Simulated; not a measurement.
# Relaxing MoP4

These are results of DFT PBE, scalar-relativistic, plane waves, PAW, not measurements. Cutoff 420 eV, Γ-centred k mesh, Gaussian smearing, no spin polarisation in the final step.

MoP4 was placed on the sites of a reported SrGa4 cell (I4/mmm, No. 139), with Mo in place of Sr, P in place of Ga, at a guessed volume.

```
Mo P
1.0
    -2.04737    2.04737    4.93957
     2.04737   -2.04737    4.93957
     2.04737    2.04737   -4.93957
Mo P
1 4
Direct
  0.00000 0.00000 0.00000
  0.75000 0.25000 0.50000
  0.25000 0.75000 0.50000
  0.38299 0.38299 0.00000
  0.61701 0.61701 0.00000
```

Steps on the 6×6×6 mesh (5 atoms). 12 of 15 steps are shown, and the free energy counts from the last. Trial steps that were taken back and renewals of the plane-wave basis can be among the rows.

```csv
step,ΔF (meV/atom),V (Å³/atom),P (GPa),largest force component (eV/Å)
1,581.5,16.56,-8.99,0.537
2,529.3,15.39,-3.81,0.416
4,513.7,14.64,1.00,0.100
5,483.0,14.67,0.87,0.667
6,417.4,14.57,1.39,1.636
7,295.6,14.41,0.47,1.933
9,43.3,13.80,6.30,1.369
10,14.1,14.59,2.21,0.986
11,3.2,14.80,-1.36,0.172
12,2.4,14.64,0.09,0.001
14,0.0,14.69,0.01,0.001
15,0.0,14.69,0.01,0.001
```

A final relaxation ran on a 12×12×12 mesh. The relaxed crystal, I4/mmm (No. 139):

```
Mo P
1.0
    -2.28737    2.28737    3.51027
     2.28737   -2.28737    3.51027
     2.28737    2.28737   -3.51027
Mo P
1 4
Direct
  0.00000 0.00000 0.00000
  0.75000 0.25000 0.50000
  0.25000 0.75000 0.50000
  0.34154 0.34154 0.00000
  0.65846 0.65846 0.00000
```

For MoP4, the volume per atom is 14.69 Å³, the density is 4.97 g/cm³ and the energy over the elements is 0.51 eV/atom. The gap on the 12×12×12 mesh is 0 eV (a metal).

Formation energies are uncorrected and refer to the elements' standard structures at the same level.

The final run used a 12×12×12 mesh on its 5-atom cell and 0.10 eV smearing. For metals, differences of a few meV/atom aren't resolved.

A structure relaxed within its symmetry needn't be a true minimum.

Cost: 5 timed runs behind this took 3.2 to 98 s of wall time each (median 5.6 s), on one thread (processor not recorded). Among them: PBE single point, 3.2 s; PBE cell relaxation (2 runs), 53 to 98 s each. The times give a sense of scale, and aren't a controlled comparison. The program was a development build.
